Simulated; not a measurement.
Computed with DFT PBE, scalar-relativistic, plane waves, PAW. All cells share a 420 eV cutoff and Γ-centred k meshes spaced at most about 0.3 Å⁻¹ (about 0.25 or finer for metals, 2π included). Spin is collinear.

These are static total energies at zero pressure.

Compare these two cells of Al5CrN6, each relaxed at this level.

A. (parallel moments up to 2.3 μB)

```xyz
12
Lattice="2.8949 0.0000 0.0000 0.0000 2.8949 0.0000 0.0000 0.0000 12.2608" Properties=species:S:1:pos:R:3 pbc="T T T"
Al    0.0000    0.0000   10.2013
Al    0.0000    0.0000    2.0595
Al    1.4474    1.4474    4.1055
Al    0.0000    0.0000    6.1304
Al    1.4474    1.4474    8.1553
Cr    1.4474    1.4474    0.0000
N     0.0000    0.0000    0.0000
N     1.4474    1.4474    2.0824
N     0.0000    0.0000    4.1024
N     1.4474    1.4474    6.1304
N     0.0000    0.0000    8.1584
N     1.4474    1.4474   10.1784
```

B. (parallel moments up to 2.4 μB)

```xyz
12
Lattice="2.8934 0.0000 0.0000 -1.4467 2.5058 0.0000 0.0000 0.0000 14.1882" Properties=species:S:1:pos:R:3 pbc="T T T"
Al    0.0000    1.6705   11.7945
Al    1.4467    0.8353    9.4425
Al    0.0000    0.0000    7.0941
Al    0.0000    1.6705    4.7456
Al    1.4467    0.8353    2.3937
Cr    0.0000    0.0000    0.0000
N     0.0000    0.0000   10.6157
N     0.0000    1.6705    8.2681
N     1.4467    0.8353    5.9201
N     0.0000    0.0000    3.5725
N     0.0000    1.6705    1.2443
N     1.4467    0.8353   12.9439
```

Question: Which arrangement of the elements on these sites is preferred, and by what margin?

Answer: They are level within the accuracy (under 1 meV/atom apart). The two share one framework of sites and differ in which element sits where. A has Al and Cr ordered on rock salt sites, space group P4/mmm (No. 123), 8.6 Å³/atom and no gap on its mesh; B has Al and Cr ordered on rock salt sites, space group P-3m1 (No. 164), 8.6 Å³/atom and no gap. Counting N atoms around Al and Cr (those within 1.25 times the shortest such distance or 1.15 times the sum of covalent radii, 1.27 where that leaves under three), A and B both have Al 6, Cr 6. Both come from invented guesses.

For metals, differences of a few meV/atom aren't resolved. Another magnetic order may lie lower. Cells relaxed within their symmetry can be saddle points.
